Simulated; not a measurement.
**Which functional gives which lattice for LaTl$_{3}$?**

Starting cell:

```cif
data_structure
_symmetry_space_group_name_H-M 'Pm-3m'
_symmetry_Int_Tables_number 221
_cell_length_a 4.7990
_cell_length_b 4.7990
_cell_length_c 4.7990
_cell_angle_alpha 90.000
_cell_angle_beta 90.000
_cell_angle_gamma 90.000
_cell_volume 110.52
loop_
_atom_site_label
_atom_site_type_symbol
_atom_site_symmetry_multiplicity
_atom_site_Wyckoff_symbol
_atom_site_fract_x
_atom_site_fract_y
_atom_site_fract_z
_atom_site_occupancy
La1 La 1 a 0.00000 0.00000 0.00000 1
Tl1 Tl 3 c 0.00000 0.50000 0.50000 1
```

Plane waves and PAW, scalar-relativistic (no spin–orbit coupling), 6×6×6 k-mesh. No spin polarisation. In the setting of the table the starting cell (space group Pm-3m) has 4.799 × 4.799 × 4.799 Å. Each functional was followed to zero pressure by scaling the cell, shape and atoms held, then fitted over four more volumes within ±4 % of it.

(1) What cell, stiffness and gap does each give?

Answers

(1) 
```tsv
functional	V0 (Å³/atom)	cell	B0 (GPa)	B′ from the pressures	gap on the mesh	cutoff (eV)
PBEsol	27.59	4.797 × 4.797 × 4.797 Å	55	5.0	zero (metallic on this mesh)	420
r2SCAN	28.77	4.864 × 4.864 × 4.864 Å	51	5.0	zero (metallic on this mesh)	500
revPBE + D3(BJ)	27.93	4.816 × 4.816 × 4.816 Å	52	5.1	zero (metallic on this mesh)	420
RPBE + D4	28.69	4.859 × 4.859 × 4.859 Å	47	5.1	zero (metallic on this mesh)	420
RPBE	30.77	4.972 × 4.972 × 4.972 Å	38	5.2	zero (metallic on this mesh)	420
```

The volumes span 11.5 %, from PBEsol to RPBE. The stiffness doesn't follow the volume steadily: stiffest PBEsol (55 GPa at 27.59 Å³/atom), softest RPBE (38 GPa at 30.77 Å³/atom), yet r2SCAN is stiffer than RPBE + D4 in a larger cell (51 against 47 GPa). Adding D4 to RPBE pulls the cell in by 6.7 %.

Caveats: the cell was built on a prototype listed for this compound, which may not be its ambient form.

Points behind the fit for r2SCAN:

```json
{"V (Å³/atom)": "27.612", "E − Emin (meV/atom)": "7.98", "P (GPa)": "2.31"}
{"V (Å³/atom)": "28.187", "E − Emin (meV/atom)": "1.93", "P (GPa)": "1.09"}
{"V (Å³/atom)": "28.762", "E − Emin (meV/atom)": "0.00", "P (GPa)": "0.01"}
{"V (Å³/atom)": "29.337", "E − Emin (meV/atom)": "1.73", "P (GPa)": "-0.95"}
{"V (Å³/atom)": "29.913", "E − Emin (meV/atom)": "6.69", "P (GPa)": "-1.80"}
```

Cost: 30 of the runs behind this (inputs of 4 atoms) needed 0.64 to 1.6 s of wall time each (median 0.73 s), on 4 threads of Intel Xeon 6975P-C (Granite Rapids). Of these: PBEsol single point (6 runs), 0.64 to 0.73 s each; RPBE single point (6 runs), 0.7 to 0.73 s each; r2SCAN single point (6 runs), 1.4 to 1.6 s each. Launch command: `dft run input.yaml --threads 4 --pin off --max-ram 6144MiB --backend cpu --events-out ev --progress --plain --runs-dir out`. This isn't a like-for-like benchmark. The hosts were shared, and the program was a development build.
